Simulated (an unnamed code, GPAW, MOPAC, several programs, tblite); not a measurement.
# GeBr2 (1T monolayer) from semi-empirical methods to plane-wave DFT

A free-standing 1T monolayer of GeBr2, relaxed with r2SCAN in the unnamed code, was computed with several methods. In-plane lattice: a = 4.026 Å, b = 4.026 Å, γ = 120.0°; thickness between the outer nuclei 3.21 Å. Ge is surrounded by 6 Br at 2.82 Å; Br is surrounded by 3 Ge at 2.82 Å. The cell comes from a prototype generator: it can be a known phase or a hypothetical one. Spin polarisation is off.

```cif
data_structure
_symmetry_space_group_name_H-M 'P 1'
_symmetry_Int_Tables_number 1
_cell_length_a 4.0263
_cell_length_b 4.0263
_cell_length_c 29.5158
_cell_angle_alpha 90.000
_cell_angle_beta 90.000
_cell_angle_gamma 120.000
_cell_volume 414.39
loop_
_atom_site_label
_atom_site_type_symbol
_atom_site_fract_x
_atom_site_fract_y
_atom_site_fract_z
_atom_site_occupancy
Ge1 Ge 0.00000 0.00000 0.30492 1
Br1 Br 0.33333 0.66667 0.35930 1
Br2 Br 0.66667 0.33333 0.25054 1
```
Periodic in the plane only; c spans the vacuum.

Gaps and times are for a single point on this cell. Times are rough, from shared hosts (Arm Neoverse V2), and each method has its own mesh and cell size. PM6 (MOPAC), PM7 (MOPAC), GFN1-xTB (tblite), GFN2-xTB (tblite) treat a cluster of cells at its zone centre, which samples few k points: where these miss a band edge, the gap comes out too large for that reason alone. Gaps from k meshes are read at a limited set of points (mesh, symmetry points, PBE's band edges), so each method's own least gap may be somewhat smaller. xTB and the PM methods were fitted mostly to molecules, and can miss a solid's gap by electronvolts. Minimal bases can be far off for gaps. GLLB-SC's gap includes the derivative discontinuity. d marks a direct gap, i an indirect one (no mark: not told apart).

```tsv
method	kind	gap (eV)	atoms computed	processor time
PM7 (MOPAC)	semi-empirical	7.32	27	-
GFN1-xTB (tblite)	tight binding	1.97	27	-
GFN2-xTB (tblite)	tight binding	3.77	27	-
PM6 (MOPAC)	semi-empirical	6.46	27	-
light PBE (260 eV and a coarse mesh)	light plane-wave	2.35 i	3	2.4 s
PBE/single zeta (GPAW)	small basis	2.19 i	3	-
PBE	semilocal	2.33 i	3	9.1 s
r2SCAN	semilocal	2.66 i	3	28 s
GLLB-SC (GPAW)	model potential	3.91	3	-
```

Against r2SCAN (2.66 eV) and with closed or daggered gaps left aside, the nearest gap at the points sampled is that of light PBE (260 eV and a coarse mesh) (-0.31 eV) and the farthest that of PM7 (MOPAC) (+4.66 eV). r2SCAN is only a yardstick of convenience: semilocal gaps usually lie below measured ones, which GLLB-SC and hybrids aim to mend.

Spin-orbit coupling is left out.
